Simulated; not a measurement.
This run works on a generated trial structure, not on a known crystal.

Input and command of a plane-wave DFT calculation:

```yaml
crystal:
  lattice:
    - [3.8959456039, 0.0161955777, -0.0506774571]
    - [0.0161955777, 3.8371930541, 0.0021329569]
    - [-0.1420352584, 0.0059781036, 10.6993876407]
  atoms:
    - { symbol: Co, position: [0.5287536882, 0.5389385407, 0.4754841951] }
    - { symbol: Si, position: [0.5059603786, -0.0365515374, 0.9159735477] }
    - { symbol: Si, position: [0.9763353146, 0.5023431565, 0.1233351971] }
    - { symbol: Si, position: [0.5224611306, 0.0187472574, 0.368329784] }
    - { symbol: Si, position: [-0.0263135979, 0.5312163402, 0.6353964985] }
    - { symbol: Si, position: [0.5425121573, -0.0001383084, 0.1332093864] }
    - { symbol: Si, position: [0.976453731, 0.5388870839, 0.3701301013] }
    - { symbol: Si, position: [0.4846072588, -0.0434600454, 0.6208629837] }
    - { symbol: Si, position: [0.9841309554, 0.5863375051, 0.8672471568] }
    - { symbol: Ni, position: [0.991037981, -0.0534908999, 0.7589958201] }
    - { symbol: Ni, position: [0.5129909894, 0.4259294436, -0.0074438442] }
    - { symbol: Ni, position: [1.0010700132, -0.0087585363, 0.2384791735] }
basis:
  ecutwfc: 420
kpoints:
  mp_grid: { grid: [6, 6, 2] }
hamiltonian:
  xc: pbe
scf:
  occupations: { method: gaussian, width: 0.2 }
  lower_state_search: "off"
output:
  forces: true
  stress: true
  eigenvalues: true
relax:
  adjacent_minimum: "off"
  f_tol: 0.025
  max_steps: 60
  cell: { stress_tol: 0.25 }
```

```bash
dft run input.yaml --threads 1 --pin off --max-ram 2560MiB --backend cpu --events-out ev --progress --plain --runs-dir out
```

Processor: Intel(R) Xeon(R) 6975P-C (Granite Rapids), 1 thread, on a host shared with other jobs.

Q: Estimate time, memory and problem size.

A: About 2.6 min, peak memory 0.64 GiB. It solves 64 bands at 40 k points (after reduction by symmetry) with about 3085 plane waves (on the last cell), in 55 SCF iterations over 7 ionic steps.
